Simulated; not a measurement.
# PtSb (rocksalt structure)

Method: PBE, scalar-relativistic; no spin polarisation; PAW, 420 eV, Γ-centred 12×12×12 mesh, 0.05 eV Gaussian smearing. The datasets are the program's generated set soft_2.

```
Pt Sb
1.0
     0.00000    2.77466    2.77466
     2.77466    0.00000    2.77466
     2.77466    2.77466    0.00000
Pt Sb
1 1
Direct
  0.50000 0.50000 0.50000
  0.00000 0.00000 0.00000
```

The start was a prototype's sites filled with these elements. The Crystallography Open Database lists the compound in space group P63/mmc, so this is a trial structure.

The geometry was relaxed with PBE and stays fixed; the gap of the first row includes a band path, the others are on their meshes. A negative pressure means that the level wants a smaller cell.

```tsv
level	k-mesh	gap (eV)	P (GPa)	rough cost (core-min)
PBE	12×12×12	metal	0.0	–
```

Task: One more run on this cell gave a gap of zero (metallic), a pressure of -0.1 GPa. Which level was it?
A. PBE with spin–orbit coupling (12×12×12)
B. LDA (12×12×12)
C. PBEsol (12×12×12)
D. r²SCAN (12×12×12, 500 eV)

Result: A.

Task: One more run on this cell gave a gap of zero (metallic), a pressure of -7.9 GPa. Which level was it?
A. PBEsol (12×12×12)
B. PBE with spin–orbit coupling (12×12×12)
C. r²SCAN (12×12×12, 500 eV)
D. LDA (12×12×12)

Result: D.

The levels offered and not asked for:
```tsv
level	k-mesh	gap (eV)	P (GPa)	rough cost (core-min)
r²SCAN	12×12×12, 500 eV	metal	-3.1	0.15
PBEsol	12×12×12	metal	-5.3	0.06
```

**Reading the ladder.**

To first order a pressure P at this geometry moves the equilibrium volume by ΔV/V ≈ P/B0, with B0 = 119 GPa from PBE's equation of state: r²SCAN −3.14/118.9 = −2.6 %, about 20.8 Å³/atom; PBEsol −5.31/118.9 = −4.5 %, about 20.4 Å³/atom; LDA −7.90/118.9 = −6.7 %, about 19.9 Å³/atom (from 21.36). These are estimates, not relaxations, and those over 6 % overshoot where the cell shrinks, since it stiffens.

The pressures rise from LDA over PBEsol to PBE. The gradient terms favour an uneven density and so weaken the binding; PBEsol's are smaller than PBE's, and LDA has none.

The cell is a metal with an odd number of electrons, and spin polarisation wasn't tried.

Pressures are a third of the stress tensor's trace; costs are rough, on shared cores (Arm Neoverse V2).
